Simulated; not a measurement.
## Polymorphs of Ge2SbO3

Level of theory: DFT PBE, scalar-relativistic, plane waves, PAW. All cells share a 420 eV cutoff and Γ-centred k meshes spaced at most about 0.3 Å⁻¹ (about 0.25 or finer for metals, 2π included). No spin polarisation.

The zero of energy is the elements' standard structures at the same level (O₂ as a molecule); no fitted shifts are applied.

Temperature and zero-point effects are left out. Only the structures computed here compete, so a lower one can exist. Spin–orbit coupling, which can matter for Sb, is left out. In R-3m at 18.1 Å³/atom, R-3m at 17.6 Å³/atom, P6/mmm at 17.7 Å³/atom, P6/mmm at 13.8 Å³/atom, P4/mmm and others an odd number of electrons in the primitive cell allows no gap without spin; a larger cell or a magnetic state could open one.

Invented guesses were relaxed alike, and ends that match in structure were merged. ΔE counts from the first row. Coordination counts O atoms around Ge and Sb (those within 1.25 times the shortest such distance or 1.15 times the sum of covalent radii; a plus sign parts nearer from farther groups; the shortest distance is added where it is long for a bond). The ends were matched against large subsets of the Crystallography Open Database and the Materials Project, so a missing match doesn't prove that a structure is unreported.

```
#            reached from  type and space group  atoms  Å³/atom                       coordination  ΔE (meV/atom)  gap on mesh (eV)  in databases
1             random cell        R-3m (No. 166)      6     18.1              Ge 3, Sb 6 from 2.8 Å              0              0.00      no match
2    Hf2Al3Ni type (R-3m)        R-3m (No. 166)      6     17.6              Ge 3, Sb 6 from 2.6 Å             13              0.00      no match
3             random cell      P6/mmm (No. 191)      6     17.7              Ge 3, Sb 6 from 3.2 Å            333              0.00      no match
4  EuAl3Ag2 type (P6/mmm)      P6/mmm (No. 191)      6     13.8  Ge 6 from 2.2 Å, Sb 12 from 3.2 Å            448              0.00      no match
5             random cell      P4/mmm (No. 123)      6     15.9            Ge 4, Sb 4+8 from 3.0 Å            474              0.00      no match
6    CeAl2Cu3 type (Cmmm)         Cmmm (No. 65)      6     16.6            Ge 4 from 2.3 Å, Sb 2+4            546              0.00      no match
7             random cell      P6/mmm (No. 191)      6     22.3              Ge 6 from 3.6 Å, Sb 6           1430              0.00      no match
```

The lowest: Space group R-3m (No. 166), trigonal, a = 5.690 Å, c = 11.588 Å. Ge is surrounded by 3 O at 1.86 Å, 1 Sb at 2.99 Å and 3 Sb at 3.40 Å; Sb has 6 O at 2.84 Å, 2 Ge at 2.99 Å and 6 Ge at 3.40 Å; O has 2 Ge at 1.86 Å, 4 O at 2.84 Å and 2 Sb at 2.84 Å. Its energy over the elements is −0.76 eV/atom. Whether it is stable depends on the other phases of the system, which aren't compared here. An observed structure of this formula, if there is one, may be missing.

```cif
data_structure
_symmetry_space_group_name_H-M 'P 1'
_symmetry_Int_Tables_number 1
_cell_length_a 5.0708
_cell_length_b 5.0708
_cell_length_c 5.0708
_cell_angle_alpha 68.256
_cell_angle_beta 68.256
_cell_angle_gamma 68.256
_cell_volume 108.30
loop_
_atom_site_label
_atom_site_type_symbol
_atom_site_fract_x
_atom_site_fract_y
_atom_site_fract_z
_atom_site_occupancy
Ge1 Ge 0.24186 0.24186 0.24186 1
Ge2 Ge 0.75814 0.75814 0.75814 1
Sb1 Sb 0.50000 0.50000 0.50000 1
O1 O 0.00000 0.00000 0.50000 1
O2 O 0.50000 0.00000 0.00000 1
O3 O 0.00000 0.50000 0.00000 1
```

The second: Space group R-3m (No. 166), trigonal, a = 5.459 Å, c = 12.263 Å. Ge is surrounded by 3 O at 1.92 Å and 4 Sb at 3.14–3.29 Å; Sb is surrounded by 6 O at 2.58 Å and 8 Ge at 3.14–3.29 Å; O is surrounded by 2 Ge at 1.92 Å and 2 Sb at 2.58 Å. Counting O atoms around Ge and Sb, the first has Ge 3, Sb 6 from 2.8 Å and the second has Ge 3, Sb 6 from 2.6 Å. Cells relaxed within their symmetry can be saddle points. Some types were kept out of the candidates beforehand, so the set may lack a known form.
